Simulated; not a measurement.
# WS2 (P4/mmm): settings compared, part 2 of 2

The steps go on from the part before.

## Step 3: Relaxation of cell and atoms, PBEsol

Input file input.yaml:

```yaml
crystal:
  lattice:
    - [2.59173, 0.0, 0.0]
    - [0.0, 2.59173, 0.0]
    - [0.0, 0.0, 9.23417]
  atoms:
    - { symbol: W, position: [0.5, 0.5, 0.5] }
    - { symbol: S, position: [0.5, 0.5, 0.76566] }
    - { symbol: S, position: [0.5, 0.5, 0.23434] }
kpoints:
  mp_grid: { grid: [8, 8, 2] }
scf:
  occupations: { method: fermi_dirac, width: 0.05 }
hamiltonian:
  xc: pbesol
  pseudopotentials: { kind: all_electron, lapw: { basis_error: 0.002 } }
output:
  forces: true
  stress: true
relax:
  f_tol: 0.01
  max_steps: 60
  cell: {}
```

Potentials or basis: all-electron LAPW, scalar-relativistic.

Started as:

```
> dft run input.yaml --threads 2 --pin off --max-ram 6144MiB --backend cpu --events-out ev --progress --plain --runs-dir out
```

Log:

```text
Warning: RAYON_NUM_THREADS=2 ignored (pool sized by the plan → 2); use --threads N
The last accepted step is kept in <dir> (removed where the run ends without a failure and the disk answers)
LAPW: plane waves up to 9.339 Å⁻¹, error target 2.0e-3 eV per atom; small_component_spin mean_spin; S in spheres of 1.123 Å, 14 of its electrons in bands, Dirac shells []; W in spheres of 1.257 Å, 44 of its electrons in bands, Dirac shells [] (how accurate: hamiltonian.pseudopotentials.lapw.basis_error, Limitations)
Engine: dft, x86_64-unknown-linux-gnu
Pseudopotentials: kind: all_electron
Pseudopotential: W, LAPW, valence charge 44, lapw/all_electron/scalar/gaussian/W, Koelling and Harmon's equation, gaussian nucleus
Pseudopotential: S, LAPW, valence charge 14, lapw/all_electron/scalar/gaussian/S, Koelling and Harmon's equation, gaussian nucleus
Functional definition: PBEsol
  exchange = pbesol_x
  correlation = pbesol_c
Crystal: 3 atoms, lattice volume = 62.027 Å³
Basis set: ecut = 332.3041617469797 eV, 847 PW (Γ), exchange–correlation at level 2
Bands: 44, of which v1, the nominal top of the filled ones, is band 36 counted from 1 (35 counted from 0)
Symmetry: 16 space group operations
Space group: P4/mmm (ITA 123), of the structure as read, at distance tolerance 4.0e-5 Å
k-points: 30 of 128
Non-local potential: W, projectors of the file, none
Non-local potential: S, projectors of the file, none
Initial density: superposition of atomic densities (chi_scale 0.1, normalization cell, long waves kept (reshape's long-wave potential 0.90 eV rms))
Initial wavefunctions: plane waves of lowest kinetic energy (no species holds an atomic orbital)
Functional: x = pbesol(κ = 0.804, μ = 0.12345679012345678), c = pbesol(β = 0.046)
iter 1 solved again at ethr=7.17e-3 eV; its pass at ethr=1.00e-1 eV (dr2=5.16e0 eV) is discarded
SCF iter   1: F=—  HF=-460764.240036 eV  |F-HF|=—  |Δ(HF+E_count)|=         —  Δρ=3.78e-2  dr2=5.17e0  ethr=7.17e-3  ⟨swp⟩=2.0  Hψ=8644  notcnv=0
preconditioner: auto → LDOS  [metal: Δε(μ)=0.081 eV  Ē_g=20.091 eV  σ=0.050 eV  W_gap=0.36  n_scr=28 (ndim 8)  ℏωp=26.7 eV  f_vac=0.202  D(μ)=2.68/eV (n_scr^D=28)  β→1.0]
[... 138 lines left out ...]
SCF converged after 2 iterations
Free energy (F): -460763.650057 eV
Harris-Foulkes:  -460763.650057 eV  (|F-HF|=6.78e-8)
Internal energy: -460763.634950 eV  (E = F + TS)
E sigma→0 (E₀):  -460763.642504 eV
Entropy (-TS):   -0.015107 eV (-5.036 meV/atom)
Fermi energy:    13.720850 eV
--- Per-component energies (eV) ---
  E_band       = -7353.270610
  E_kinetic    = 513475.703834
  E_xc         = -10063.114121
  E_electrostatic = -964176.224663  (all electrons and nuclei)
  E_smearing   = -0.015107  (= −TS)
  E_closure    = 0.000000  (closes the sum)
  E_atoms      = -460744.039139  (free atoms, spherical and without spin; not in F)
  Σ components = -460763.650057   (vs F -460763.650057, Δ=0.00e0)
  Basis errors (estimates in eV, not in F): energy 4.2e-4 per atom: plane waves 3.4e-4 (2.0e-4 summed), levels above the bands 1.5e-68, relativity 6.2e-8, radial functions 8.1e-5, core shells 1.3e-6; eigenvalues (radial functions only) 1.3e-6; not estimated: angular momenta, meshes, grids; target (lapw.basis_error) 2.0e-3; muffin-tin radii S 1.077 Å, W 1.206 Å
--- Forces (eV/Å), atoms counted from 1 ---
  atom   1  W     -0.00000000    -0.00000000     0.00000000
  atom   2  S      0.00000000     0.00000000     0.00128128
  atom   3  S      0.00000000     0.00000000    -0.00128128
  max |Σ_I F_I| component: 7.89e-31 eV/Å
--- Stress (GPa, compression-positive) ---
        0.003725       0.000000       0.000000
        0.000000       0.003725       0.000000
        0.000000       0.000000      -0.020264
  P = ⅓ Tr σ = -0.0043 GPa (-0.043 kbar)
--- Relaxed structure (10 steps of the walk, 9 accepted, 1 SCFs on fresh bases) ---
  F+E_penalty+E_count = -460763.65005694 eV   max|allowed force component| = 1.281e-3 eV/Å   (the final SCF, on the basis selected at the relaxed cell)
  cell:  # Å, volume = 54.8442 Å³
    - [2.5604795146791686, -6.107819144389686e-34, 0.0]
    - [-6.107819144389686e-34, 2.5604795146791686, 0.0]
    - [0.0, 0.0, 8.365432226111373]
  atoms:
    - { symbol: W, position: [0.5, 0.5, 0.49999999999999994] }
    - { symbol: S, position: [0.5, 0.5, 0.7900067323102286] }
    - { symbol: S, position: [0.5, 0.5, 0.20999326768977147] }
```

It took 83 s on 2 threads of AMD EPYC 7R43 (Zen 3), shared host; peak memory 0.47 GiB.

Results:

* Free energy: -460763.6501 eV
* Relaxed volume: 18.28 Å³/atom
* Relaxed cell: a = 2.560 Å, b = 2.560 Å, c = 8.365 Å, α = 90.00°, β = 90.00°, γ = 90.00°
* Space group after relaxing (to 0.05 Å): P4/mmm (No. 123)
* Energy gained by relaxing: 12.8 meV/atom
* Ionic steps: 10
* Pressure after relaxing: 0.0 GPa

The path:
| step | energy change (eV) | largest force (eV/Å) | volume (Å³) |
| --- | --- | --- | --- |
| 1 | 0.0000 | 0.3211 | 62.03 |
| 2 | -0.0198 | 0.1769 | 59.68 |
| 3 | -0.0264 | 0.0019 | 60.12 |
| 4 | -0.0271 | 0.0003 | 59.74 |
| 5 | -0.0339 | 0.0875 | 56.70 |
| 6 | -0.0363 | 0.0359 | 56.13 |
| 7 | -0.0371 | 0.0266 | 55.79 |
| 8 | -0.0383 | 0.0058 | 55.08 |
| 9 | -0.0384 | 0.0012 | 54.84 |
| 10 | -0.0385 | 0.0013 | 54.84 |

Final structure:
```
W S
1.0
     2.56048    0.00000    0.00000
     0.00000    2.56048    0.00000
     0.00000    0.00000    8.36543
W S
1 2
Direct
  0.50000 0.50000 0.50000
  0.50000 0.50000 0.79001
  0.50000 0.50000 0.20999
```

Caveat: the k mesh is thin for a metal, which can move the energy by tens of meV per atom; this functional lacks dispersion, which binds the layers, so the pressure and a relaxed spacing across them are unreliable. Spin-orbit coupling is left out, which matters for the levels of W.

## Step 4: Relaxation of cell and atoms, LDA

Changes to input.yaml since step 3:

```diff
@@ -14,3 +14,3 @@
 hamiltonian:
-  xc: pbesol
+  xc: lda
   pseudopotentials: { kind: all_electron, lapw: { basis_error: 0.002 } }
```

Started as:

```
> dft run input.yaml --threads 2 --pin off --max-ram 6144MiB --backend cpu --events-out ev --progress --plain --runs-dir out
```

Run time: 72 s. Hardware: 2 threads of AMD EPYC 7R43 (Zen 3), shared host; peak memory 0.47 GiB.

Results (log left out):

```
Free energy                            : -460606.6021 eV
Relaxed volume                         : 17.44 Å³/atom
Relaxed cell                           : a = 2.539 Å, b = 2.539 Å, c = 8.113 Å, α = 90.00°, β = 90.00°, γ = 90.00°
Space group after relaxing (to 0.05 Å) : P4/mmm (No. 123)
Energy gained by relaxing              : 40.1 meV/atom
Ionic steps                            : 8
Pressure after relaxing                : 0.0 GPa
Largest force after relaxing           : 0.008 eV/Å
```

Forces on the atoms (eV/Å):
```
W    0.000  0.000  0.000
S    0.000  0.000  0.008
S    0.000  0.000 -0.008
```

Step by step:
```csv
step,energy change (eV),largest force (eV/Å),volume (Å³)
1,0.0000,0.4334,62.03
2,-0.0512,0.2833,57.62
3,-0.0737,0.0488,57.58
4,-0.1029,0.0322,54.95
5,-0.1125,0.0416,51.83
6,-0.1195,0.0397,52.61
7,-0.1201,0.0082,52.32
8,-0.1202,0.0082,52.32
```

Final structure:
```cif
data_structure
_symmetry_space_group_name_H-M 'P 1'
_symmetry_Int_Tables_number 1
_cell_length_a 2.5394
_cell_length_b 2.5394
_cell_length_c 8.1131
_cell_angle_alpha 90.000
_cell_angle_beta 90.000
_cell_angle_gamma 90.000
_cell_volume 52.32
loop_
_atom_site_label
_atom_site_type_symbol
_atom_site_fract_x
_atom_site_fract_y
_atom_site_fract_z
_atom_site_occupancy
W1 W 0.50000 0.50000 0.50000 1
S1 S 0.50000 0.50000 0.79827 1
S2 S 0.50000 0.50000 0.20173 1
```

Caveat: the k mesh is thin for a metal, which can move the energy by tens of meV per atom; the volume moved by over 15 %. Spin-orbit coupling is left out, which matters for the levels of W.

## Step 5: The runs side by side

```csv
level,pressure (GPa),relaxed volume (Å³/atom)
PBE,0.0,20.91
PBEsol,0.0,18.28
LDA,0.0,17.44
```

Alike in all rows: task relaxation of cell and atoms; potentials or basis all-electron LAPW, scalar-relativistic; no spin polarisation; cell relaxed; k mesh 8 × 8 × 2; smearing fermi-dirac 0.05 eV; basis error allowed 0.002 eV/atom.

Caveats: the k mesh is thin for a metal, which can move the energy by tens of meV per atom; this functional lacks dispersion, which binds the layers, so the pressure and a relaxed spacing across them are unreliable (some runs); the volume moved by over 15 % (some runs).

Compare energies only between runs with the same functional and basis.
